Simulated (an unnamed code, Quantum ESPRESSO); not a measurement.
# The work function of Au(100), 5 layers, one monolayer of Sn on top sites, level by level, part 4 of 6

How much energy does it take to lift an electron out of Au(100), 5 layers, one monolayer of Sn on top sites, and how far do the settings matter?

Quantum ESPRESSO 7.5; plane-wave DFT, PBE, GBRV ultrasoft pseudopotentials; geometry and cross-check by the unnamed code with PAW datasets.

So far. Step 7 (Projections on atomic orbitals): The atomic orbitals miss 0.1 % of the occupied states; for empty states the projections can miss much more. Step 8 (Self-consistent run: open boundaries by the effective …): More iterations help only where the error still falls; otherwise the mixing, the start or the set-up has to change.

## Step 9: Ground state: PBE, SSSP efficiency

Next, another level on the same atoms.

Level of this step: plane-wave DFT, PBE, SSSP efficiency pseudopotentials (Quantum ESPRESSO 7.5).

sssp-pbe.in

```
&control
  prefix = 'sssp-pbe'
  outdir = './out'
  pseudo_dir = './pseudo'
  calculation = 'scf'
  tprnfor = .true.
/
&system
  ibrav = 0
  nat = 6
  ntyp = 2
  ecutwfc = 45
  ecutrho = 360
  occupations = 'smearing'
  smearing = 'mv'
  degauss = 0.02
  assume_isolated = 'esm'
  esm_bc = 'bc1'
/
&electrons
  conv_thr = 1e-07
  mixing_beta = 0.4
  electron_maxstep = 120
  mixing_mode = 'local-TF'
/
ATOMIC_SPECIES
  Au  196.9666  Au_ONCV_PBE-1.0.oncvpsp.upf
  Sn  118.7100  Sn_pbe_v1.uspp.F.UPF
CELL_PARAMETERS angstrom
  2.88499566720000 0.00000000000000 0.00000000000000
  0.00000000000000 2.88499566720000 0.00000000000000
  0.00000000000000 0.00000000000000 27.16000000000000
ATOMIC_POSITIONS crystal
  Au  0.000000000000 0.000000000000 -0.205931066139
  Au  0.500000000000 0.500000000000 -0.130820609639
  Au  0.000000000000 0.000000000000 -0.055710153039
  Au  0.500000000000 0.500000000000 0.023735594042
  Au  0.000000000000 0.000000000000 0.104702389562
  Sn  0.000000000000 0.000000000000 0.205931066139
K_POINTS automatic
  8 8 1 0 0 0
```

Run with:

```sh
OMP_NUM_THREADS=1 mpirun -n 4 pw.x -nk 4 -in sssp-pbe.in > sssp-pbe.out
```

What it wrote:

```text
[banner, memory and clock lines left out]
Program PWSCF v.7.5 starts

          URL

     Message from routine setup:
     using ibrav=0 with symmetry is DISCOURAGED, use correct ibrav instead

     G-vector sticks info

     bravais-lattice index     =            0
     lattice parameter (alat)  =       5.4519  a.u.
     unit-cell volume          =    1525.5158 (a.u.)^3
     number of atoms/cell      =            6
     number of atomic types    =            2
     number of electrons       =       109.00
     number of Kohn-Sham states=           66
     kinetic-energy cutoff     =      45.0000  Ry
     charge density cutoff     =     360.0000  Ry
     scf convergence threshold =      1.0E-07
     mixing beta               =       0.4000
     number of iterations used =            8  local-TF  mixing
     Exchange-correlation= SLA  PW   PBE  PBE
                           (   1   4   3   4   0   0   0)

     Effective Screening Medium Method
     Boundary Conditions: Vacuum-Slab-Vacuum
     total charge in unit cell        =   0.0000
     grid points for fit at edges     =        4

     celldm(1)=   5.451852  celldm(2)=   0.000000  celldm(3)=   0.000000
     celldm(4)=   0.000000  celldm(5)=   0.000000  celldm(6)=   0.000000

     crystal axes: (cart. coord. in units of alat)
               a(1) = (   1.000000   0.000000   0.000000 )
               a(2) = (   0.000000   1.000000   0.000000 )
               a(3) = (   0.000000   0.000000   9.414226 )

     reciprocal axes: (cart. coord. in units 2 pi/alat)
               b(1) = (  1.000000  0.000000  0.000000 )
               b(2) = (  0.000000  1.000000  0.000000 )
               b(3) = (  0.000000  0.000000  0.106222 )

     PseudoPot. # 1 for Au read from file:
     ./pseudo/Au_ONCV_PBE-1.0.oncvpsp.upf
     Pseudo is Norm-conserving, Zval = 19.0
     Generated using ONCVPSP code by D. R. Hamann
     Using radial grid of 1278 points,  8 beta functions with:
                l(1) =   0
                l(2) =   0
                l(3) =   1
                l(4) =   1
                l(5) =   2
                l(6) =   2
                l(7) =   3
                l(8) =   3

     PseudoPot. # 2 for Sn read from file:
     ./pseudo/Sn_pbe_v1.uspp.F.UPF
     Pseudo is Ultrasoft + core correction, Zval = 14.0
     Generated by new atomic code, or converted to UPF format
     Using radial grid of  891 points,  6 beta functions with:
                l(1) =   0
                l(2) =   0
                l(3) =   1
                l(4) =   1
                l(5) =   2
                l(6) =   2
     Q(r) pseudized with  6 coefficients,  rinner =    1.200   1.200   1.200
                                                       1.200   1.200

     atomic species   valence    mass     pseudopotential
     Au               19.00   196.96660     Au( 1.00)
[...]
[... 31 further iterations ...]
     iteration # 44     ecut=    45.00 Ry     beta= 0.40
     Davidson diagonalization with overlap
     ethr =  1.00E-02,  avg # of iterations = 91.5

     negative rho (up, down):  1.748E+02 0.000E+00

     total energy              =  -66745.87866819 Ry
     estimated scf accuracy    <   75994.11159171 Ry

     iteration # 45     ecut=    45.00 Ry     beta= 0.40
     Davidson diagonalization with overlap
     c_bands:  1 eigenvalues not converged
     ethr =  1.00E-02,  avg # of iterations =  9.4

     negative rho (up, down):  1.780E+02 0.000E+00

     total energy              =  -68285.85356042 Ry
     estimated scf accuracy    <   77632.21742982 Ry

     iteration # 46     ecut=    45.00 Ry     beta= 0.40
     Davidson diagonalization with overlap
     ethr =  1.00E-02,  avg # of iterations =  3.4

     negative rho (up, down):  1.655E+02 0.000E+00

     total energy              =  -51598.00255509 Ry
     estimated scf accuracy    <   78125.86237041 Ry

     iteration # 47     ecut=    45.00 Ry     beta= 0.40
     Davidson diagonalization with overlap
     ethr =  1.00E-02,  avg # of iterations =  6.1

     negative rho (up, down):  1.666E+02 0.000E+00

     total energy              =  -29118.25778474 Ry
     estimated scf accuracy    <   69094.76262594 Ry

     iteration # 48     ecut=    45.00 Ry     beta= 0.40
     Davidson diagonalization with overlap
     ethr =  1.00E-02,  avg # of iterations = 14.7
     Minimization algorithm failed to find Fermi energy: reverting to bisection
     Possible cause: smearing is larger than the electronic band-gap.

     negative rho (up, down):  1.701E+02 0.000E+00

     total energy              =  -56793.13256502 Ry
     estimated scf accuracy    <   52900.72404574 Ry

     iteration # 49     ecut=    45.00 Ry     beta= 0.40
     Davidson diagonalization with overlap
     ethr =  1.00E-02,  avg # of iterations =  7.1

     negative rho (up, down):  1.541E+02 0.000E+00

     total energy              =  -75497.26483358 Ry
     estimated scf accuracy    <   71269.54562531 Ry

     iteration # 50     ecut=    45.00 Ry     beta= 0.40
     Davidson diagonalization with overlap
     ethr =  1.00E-02,  avg # of iterations =  6.3

     negative rho (up, down):  1.531E+02 0.000E+00

     total energy              =  -74695.59982686 Ry
     estimated scf accuracy    <   92906.18883404 Ry

     iteration # 51     ecut=    45.00 Ry     beta= 0.40
     Davidson diagonalization with overlap
     ethr =  1.00E-02,  avg # of iterations = 13.7

     negative rho (up, down):  1.401E+02 0.000E+00

     total energy              =  -55691.12706369 Ry
     estimated scf accuracy    <   97917.61975030 Ry

     iteration # 52     ecut=    45.00 Ry     beta= 0.40
     Davidson diagonalization with overlap
     c_bands:  2 eigenvalues not converged
     c_bands:  1 eigenvalues not converged
     ethr =  1.00E-02,  avg # of iterations = 17.1

     negative rho (up, down):  1.667E+02 0.000E+00

     total energy              =   60901.47904281 Ry
     estimated scf accuracy    <   84094.59061055 Ry

     iteration # 53     ecut=    45.00 Ry     beta= 0.40
     Davidson diagonalization with overlap

 %%%%%%%%%%%%%%%%%%%%%%%%%%%%%%%%%%%%%%%%%%%%%%%%%%%%%%%%%%%%%%%%%%%%%%%%%%%%%%
     Error in routine c_bands (1):
     too many bands are not converged
 %%%%%%%%%%%%%%%%%%%%%%%%%%%%%%%%%%%%%%%%%%%%%%%%%%%%%%%%%%%%%%%%%%%%%%%%%%%%%%

     stopping ...
[the rest left out]
```

Residual by cycle:

cycle, log10 residual and a bar from the least value:
```
        1        4.2 #################
        6        3.1 
       10        4.3 ####################
       15        4.4 #####################
       20        4.5 ######################
       24        4.1 ################
       29        4.4 ######################
       33        3.4 #####
       38        4.7 ###########################
       43        4.6 ########################
       47        4.8 #############################
       52        4.9 ##############################
```

The program stopped the run after its cycles had begun.

After 52 cycles the residual stands at 84095, against 10892 at cycle 27 and a least value of 774.

The message: “c_bands (1): too many bands are not converged”. The message is a late symptom: the SCF loop had diverged, with an estimated accuracy of 8.41e+04 Ry in its last cycle.

## Step 10: SCF with pw.x: revPBE, GBRV ultrasoft

Level of this step: plane-wave DFT, revPBE, GBRV ultrasoft pseudopotentials made under PBE (Quantum ESPRESSO 7.5). input_dft overrides the functional of the files.

gbrv-revpbe.in is the input of step 9 with these lines changed:

```diff
@@ -1,3 +1,3 @@
 &control
-  prefix = 'sssp-pbe'
+  prefix = 'gbrv-revpbe'
   outdir = './out'
@@ -11,4 +11,5 @@
   ntyp = 2
-  ecutwfc = 45
-  ecutrho = 360
+  ecutwfc = 40
+  ecutrho = 200
+  input_dft = 'revpbe'
   occupations = 'smearing'
@@ -26,4 +27,4 @@
 ATOMIC_SPECIES
-  Au  196.9666  Au_ONCV_PBE-1.0.oncvpsp.upf
-  Sn  118.7100  Sn_pbe_v1.uspp.F.UPF
+  Au  196.9666  au_pbe_v1.uspp.F.UPF
+  Sn  118.7100  sn_pbe_v1.4.uspp.F.UPF
 CELL_PARAMETERS angstrom
```

Run with:

```sh
OMP_NUM_THREADS=1 mpirun -n 4 pw.x -nk 4 -in gbrv-revpbe.in > gbrv-revpbe.out
```

What it wrote:

```text
[banner, memory and clock lines left out]
Program PWSCF v.7.5 starts

          URL

     IMPORTANT: XC functional enforced from input :
     Exchange-correlation= REVPBE
                           (   1   4   4   4   0   0   0)
     Any further DFT definition will be discarded
     Please, verify this is what you really want

     Message from routine setup:
     using ibrav=0 with symmetry is DISCOURAGED, use correct ibrav instead

     G-vector sticks info

     bravais-lattice index     =            0
     lattice parameter (alat)  =       5.4519  a.u.
     unit-cell volume          =    1525.5158 (a.u.)^3
     number of atoms/cell      =            6
     number of atomic types    =            2
     number of electrons       =        69.00
     number of Kohn-Sham states=           42
     kinetic-energy cutoff     =      40.0000  Ry
     charge density cutoff     =     200.0000  Ry
     scf convergence threshold =      1.0E-07
     mixing beta               =       0.4000
     number of iterations used =            8  local-TF  mixing
     Exchange-correlation= REVPBE
                           (   1   4   4   4   0   0   0)

     Effective Screening Medium Method
     Boundary Conditions: Vacuum-Slab-Vacuum
     total charge in unit cell        =   0.0000
     grid points for fit at edges     =        4

     celldm(1)=   5.451852  celldm(2)=   0.000000  celldm(3)=   0.000000
     celldm(4)=   0.000000  celldm(5)=   0.000000  celldm(6)=   0.000000

     crystal axes: (cart. coord. in units of alat)
               a(1) = (   1.000000   0.000000   0.000000 )
               a(2) = (   0.000000   1.000000   0.000000 )
               a(3) = (   0.000000   0.000000   9.414226 )

     reciprocal axes: (cart. coord. in units 2 pi/alat)
               b(1) = (  1.000000  0.000000  0.000000 )
               b(2) = (  0.000000  1.000000  0.000000 )
               b(3) = (  0.000000  0.000000  0.106222 )

     PseudoPot. # 1 for Au read from file:
     ./pseudo/au_pbe_v1.uspp.F.UPF
     Pseudo is Ultrasoft + core correction, Zval = 11.0
     Generated by new atomic code, or converted to UPF format
     Using radial grid of  985 points,  7 beta functions with:
                l(1) =   0
                l(2) =   0
                l(3) =   1
                l(4) =   1
                l(5) =   2
                l(6) =   2
                l(7) =   3
     Q(r) pseudized with  6 coefficients,  rinner =    1.900   1.900   1.900
                                                       1.900   1.900   1.900
                                                       1.900

     PseudoPot. # 2 for Sn read from file:
     ./pseudo/sn_pbe_v1.4.uspp.F.UPF
     Pseudo is Ultrasoft + core correction, Zval = 14.0
     Generated by new atomic code, or converted to UPF format
     Using radial grid of  891 points,  6 beta functions with:
[...]
Davidson diagonalization with overlap
     ethr =  6.30E-06,  avg # of iterations =  6.1

     negative rho (up, down):  1.994E-02 0.000E+00

     total energy              =    -734.40252438 Ry
     estimated scf accuracy    <       0.00303874 Ry

     iteration #114     ecut=    40.00 Ry     beta= 0.40
     Davidson diagonalization with overlap
     c_bands:  2 eigenvalues not converged
     ethr =  4.40E-06,  avg # of iterations = 14.7

     negative rho (up, down):  1.160E-02 0.000E+00

     total energy              =    -734.40425000 Ry
     estimated scf accuracy    <       0.00146355 Ry

     iteration #115     ecut=    40.00 Ry     beta= 0.40
     Davidson diagonalization with overlap
     c_bands:  1 eigenvalues not converged
     c_bands:  2 eigenvalues not converged
     c_bands:  2 eigenvalues not converged
     c_bands:  1 eigenvalues not converged
     ethr =  2.12E-06,  avg # of iterations = 19.5

     negative rho (up, down):  1.114E-02 0.000E+00

     total energy              =    -734.40237039 Ry
     estimated scf accuracy    <       0.00084469 Ry

     iteration #116     ecut=    40.00 Ry     beta= 0.40
     Davidson diagonalization with overlap
     c_bands:  3 eigenvalues not converged
     c_bands:  1 eigenvalues not converged
     c_bands:  1 eigenvalues not converged
     ethr =  1.22E-06,  avg # of iterations = 17.2

     negative rho (up, down):  4.356E-03 0.000E+00

     total energy              =    -734.40420151 Ry
     estimated scf accuracy    <       0.00129946 Ry

     iteration #117     ecut=    40.00 Ry     beta= 0.40
     Davidson diagonalization with overlap
     c_bands:  2 eigenvalues not converged
     c_bands:  1 eigenvalues not converged
     ethr =  1.22E-06,  avg # of iterations = 16.6

     negative rho (up, down):  4.709E-03 0.000E+00

     total energy              =    -734.40321398 Ry
     estimated scf accuracy    <       0.00762796 Ry

     iteration #118     ecut=    40.00 Ry     beta= 0.40
     Davidson diagonalization with overlap
     ethr =  1.22E-06,  avg # of iterations =  8.8

     negative rho (up, down):  2.749E-03 0.000E+00

     total energy              =    -734.40392218 Ry
     estimated scf accuracy    <       0.00352387 Ry

     iteration #119     ecut=    40.00 Ry     beta= 0.40
     Davidson diagonalization with overlap
     c_bands:  1 eigenvalues not converged
     ethr =  1.22E-06,  avg # of iterations = 12.1

     negative rho (up, down):  2.273E-03 0.000E+00

     total energy              =    -734.40385574 Ry
     estimated scf accuracy    <       0.00004338 Ry

     iteration #120     ecut=    40.00 Ry     beta= 0.40
     Davidson diagonalization with overlap
     ethr =  6.29E-08,  avg # of iterations =  9.8

     negative rho (up, down):  1.650E-03 0.000E+00

     total energy              =    -734.40374839 Ry
     estimated scf accuracy    <       0.00017073 Ry

     End of self-consistent calculation

     convergence NOT achieved after 120 iterations: stopping

     XML data file, charge density

Note: The following floating-point exceptions are signalling: IEEE_DIVIDE_BY_ZERO IEEE_UNDERFLOW_FLAG
Note: The following floating-point exceptions are signalling: IEEE_DIVIDE_BY_ZERO IEEE_UNDERFLOW_FLAG
Note: The following floating-point exceptions are signalling: IEEE_DIVIDE_BY_ZERO IEEE_UNDERFLOW_FLAG
Note: The following floating-point exceptions are signalling: IEEE_DIVIDE_BY_ZERO IEEE_UNDERFLOW_FLAG
```

The run ended without convergence. The estimated SCF accuracy went from 7.77e+03 Ry in the first cycle kept to 4.34e-05 Ry at best and 0.000171 Ry in the last.

More iterations help only where the error still falls; otherwise the mixing, the start or the set-up has to change.

(Part 4 of 6 ends here.)

[Logs are printed without paths, hosts, clocks, repeated set-up lines and the standing remarks that a program may print on its own settings, such as how far it seeks lower states.]

[Hosts, paths, dates, database ids (printed as entryN), source tags and the programs' standing remarks are cut or masked in the printed files.]

[Maps of the electrostatic potential energy from the unnamed code leave out the sawtooth potential of an applied field or a dipole correction, so their vacuum need not be flat; planar profiles and work functions include it.]
